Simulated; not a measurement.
Structure optimisation: iron, A15

Theory: DFT, RPBE, plane waves (420 eV) with PAW, scalar-relativistic. (PAW data from PBE, frozen cores regenerated.)

k-point mesh 6×6×6, Fermi-Dirac smearing 0.1 eV, no spin polarisation. Cell and atoms relax.

Starting structure:

```
Fe
1.0
     4.55029    0.00000    0.00000
     0.00000    4.55029    0.00000
     0.00000    0.00000    4.55029
Fe
8
Direct
  0.00000 0.00000 0.00000
  0.50000 0.50000 0.50000
  0.25000 0.00000 0.50000
  0.75000 0.00000 0.50000
  0.50000 0.25000 0.00000
  0.50000 0.75000 0.00000
  0.00000 0.50000 0.25000
  0.00000 0.50000 0.75000
```

Task: The pressure at the start is -18.9 GPa. By how much does the volume change?

Result: From 11.78 to 10.73 Å³ per atom, -8.9 %. The final cell has a = 4.411 Å.

Task: How much energy does the relaxation gain?

Result: 67.6 meV per atom.

Path of the relaxation (the plane waves are chosen anew near the end, which can shift the energy a little):

| step | E − E(final) (meV/atom) | V (Å³/atom) | P (GPa) | max force (eV/Å) |
| --- | --- | --- | --- | --- |
| 0 | 67.64 | 11.777 | -18.86 | 0.000 |
| 1 | 5.33 | 11.015 | -6.34 | 0.000 |
| 2 | -0.58 | 10.666 | 1.32 | 0.000 |
| 3 | -0.77 | 10.725 | -0.07 | 0.000 |
| 4 | -0.78 | 10.722 | 0.00 | 0.000 |
| 5 | 0.00 | 10.722 | 0.08 | 0.000 |
| 6 | 0.00 | 10.726 | 0.00 | 0.000 |
| 7 | 0.00 | 10.726 | 0.00 | 0.000 |

Spin polarisation is off here; a magnetic state may lie lower.

Timing: the RPBE relaxation behind this (8 atoms in its input) needed 20 s (wall time) on 4 threads of Arm Neoverse V1, with a peak memory of 0.52 GiB. Launch command: `dft run input.yaml --threads 4 --pin off --max-ram 8192MiB --backend cpu --events-out ev --progress --plain --runs-dir out`. The host was shared, and the program was a development build.
